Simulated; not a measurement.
## Ga started on a Ge site in diamond Ge, 64 atoms, charge −2

All numbers come from an electronic-structure code (PAW, plane waves, no spin–orbit coupling) at the single k point (¼, ¼, ¼) without its symmetry partners. The atoms were relaxed with PBEsol in a fixed cell; other functionals are single points on those atoms unless said otherwise. The valence top and gap of the host come from its small cell on a dense mesh, with the band extrema sought between the mesh points, lined up by the mean potential, PBEsol gap 0.00 eV, r²SCAN gap 0.35 eV. The charge correction uses an assumed dielectric constant of 16.0.

Relaxed structure:

```
CELL_PARAMETERS angstrom
11.35118 0.00000 0.00000
0.00000 11.35118 0.00000
0.00000 0.00000 11.35118
ATOMIC_POSITIONS crystal
Ge 0.00027 0.99989 0.99977
Ge 0.99956 0.99983 0.49979
Ge 0.99958 0.50024 0.99933
Ge 0.00006 0.49979 0.49966
Ge 0.50013 0.99980 0.99931
Ge 0.50020 0.99965 0.49959
Ge 0.50016 0.49978 0.99942
Ge 0.12591 0.12556 0.12566
Ge 0.12534 0.12495 0.62466
Ge 0.12527 0.62487 0.12476
Ge 0.12647 0.62518 0.62523
Ge 0.62507 0.12487 0.12485
Ge 0.62558 0.12588 0.62520
Ge 0.62540 0.62510 0.12611
Ge 0.62314 0.62268 0.62260
Ge 0.25066 0.25021 0.00065
Ge 0.25073 0.25029 0.50149
Ge 0.25010 0.74959 0.99932
Ge 0.25008 0.74975 0.49814
Ge 0.74979 0.24965 0.99931
Ge 0.74975 0.24976 0.49810
Ge 0.74961 0.74934 0.99979
Ge 0.74926 0.74882 0.50088
Ge 0.37640 0.37589 0.12644
Ge 0.37701 0.37692 0.62431
Ge 0.37553 0.87592 0.12476
Ge 0.37582 0.87465 0.62508
Ge 0.87584 0.37538 0.12473
Ge 0.87508 0.37522 0.62502
Ge 0.87557 0.87515 0.12495
Ge 0.87510 0.87494 0.62440
Ge 0.25051 0.00045 0.25022
Ge 0.24991 0.99916 0.74944
Ge 0.25065 0.50173 0.25021
Ge 0.24996 0.49787 0.74968
Ge 0.74967 0.99920 0.24956
Ge 0.74962 0.99940 0.74944
Ge 0.74982 0.49802 0.24967
Ge 0.74918 0.50079 0.74876
Ge 0.37632 0.12655 0.37564
Ge 0.37537 0.12506 0.87536
Ge 0.37692 0.62471 0.37658
Ge 0.37569 0.62515 0.87437
Ge 0.87562 0.12510 0.37492
Ge 0.87545 0.12496 0.87499
Ge 0.87482 0.62510 0.37513
Ge 0.87479 0.62479 0.87469
Ge 0.00048 0.25033 0.24999
Ge 0.00001 0.24965 0.74952
Ge 0.99991 0.74955 0.24966
Ge 0.99970 0.74933 0.74911
Ge 0.50241 0.25051 0.25050
Ge 0.49829 0.24973 0.74923
Ge 0.49816 0.74966 0.24942
Ge 0.50161 0.74892 0.74892
Ge 0.12677 0.37571 0.37553
Ge 0.12535 0.37533 0.87591
Ge 0.12524 0.87577 0.37544
Ge 0.12521 0.87495 0.87507
Ge 0.62478 0.37716 0.37714
Ge 0.62536 0.37506 0.87443
Ge 0.62535 0.87434 0.37506
Ge 0.62493 0.87487 0.87512
Ga 0.49890 0.49924 0.49878
```

Chemical potentials μ are those of reference phases of the elements at zero temperature by the same functional (the usual solids, diamond for C, grey Sn, and the molecules H2, N2, O2, F2, Cl2, Br2 and S8).

```
functional  E(defect) − E(host) − Σ nμ + q·E_VBM (eV)  monopole (eV)  alignment (eV)  formation energy at E_F = VBM (eV)  moment (μB)             wall time, shared host
    PBEsol                                       0.10           0.45           -0.06                                0.49          0.7  11 s on NVIDIA GB300 (relaxation)
```

Problem. Estimate the formation energy and moment that r²SCAN gives on these atoms.

Solution. 0.85 eV at E_F = VBM (0.45 eV before the monopole term 0.45 eV and the alignment -0.05 eV), moment 1.0 μB.

Problem. How does the monopole term follow by hand for this cubic cell?

Solution. q²·α·e²/(4πε₀)/(2εL) with the Madelung constant α = 2.837 and e²/4πε₀ = 14.40 eV·Å: 4 × 2.837 × 14.40 / (2 × 16.0 × 11.351) = 0.45 eV.

r²SCAN one-electron levels near the gap (the ten most localised at most), from the host's valence top, not corrected for the charge's images:

| level (eV) | spin | filling | atoms sharing it | element of the atom with most weight |
| --- | --- | --- | --- | --- |
| 0.45 | up | 1.00 | 62.9 | spread |
| 0.56 | down | 0.00 | 63.1 | spread |

The charge may sit partly in a band of the host, at the cell's one k point and not at the band edge; then the formation energy is too high and the charge correction doesn't apply as it stands.

One k point and a cell of this size can leave errors of several tenths of an eV in such numbers.
